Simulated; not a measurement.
⁶⁹Ga nuclear quadrupole resonance in GaAsO4

Cell: a measured structure from the Crystallography Open Database (COD), ions relaxed with PBE at fixed cell.

Space group P3_121 (No. 152); a = 5.0070, c = 11.3910 Å, γ = 120.00°.

| site | Wyckoff | site symmetry | x | y | z |
| --- | --- | --- | --- | --- | --- |
| Ga | 3a | .2. | 0.4475 | 0.0000 | 0.3333 |
| As | 3b | .2. | 0.4460 | 0.0000 | 0.8333 |
| O7 | 6c | 1 | 0.3929 | 0.3220 | 0.3807 |
| O13 | 6c | 1 | 0.3916 | 0.2992 | 0.8696 |

One atom of each set is listed.

Level of theory: DFT, r2SCAN, plane waves and PAW, scalar-relativistic, 500 eV cutoff, Γ-centred 5×5×2 k-points, Fermi–Dirac smearing 0.02 eV.

⁶⁹Ga: I = 3/2, Q = 171.0 mb (year-2017 value). Static lattice, zero field.

Task: At which frequencies do the ⁶⁹Ga NQR lines lie?

Result: For I = 3/2 there is one line, ν = (|C_Q|/2)(1 + η²/3)^½.

| site | atoms | V_zz (10²¹ V/m²) | C_Q (MHz) | η | line frequencies (MHz) |
| --- | --- | --- | --- | --- | --- |
| Ga | 3 | -1.89 | -7.81 | 0.57 | 4.11 |

Task: And for ⁷¹Ga (I = 3/2, Q = 107.0 mb) on Ga?

Result: C_Q scales with Q to -4.89 MHz, with lines at 2.57 MHz.

The largest force is 0.6 eV/Å, so the atoms aren't at the calculated equilibrium and relaxing them would move these values.

Timing: the run behind this (18 atoms in its input) took 66 s (wall time) on one thread of Arm Neoverse V2. Command: `dft run input.yaml --threads 1 --pin off --max-ram 2560MiB --backend cpu --events-out ev --progress --plain --runs-dir out`. The host was shared with other jobs. The program was a development build.
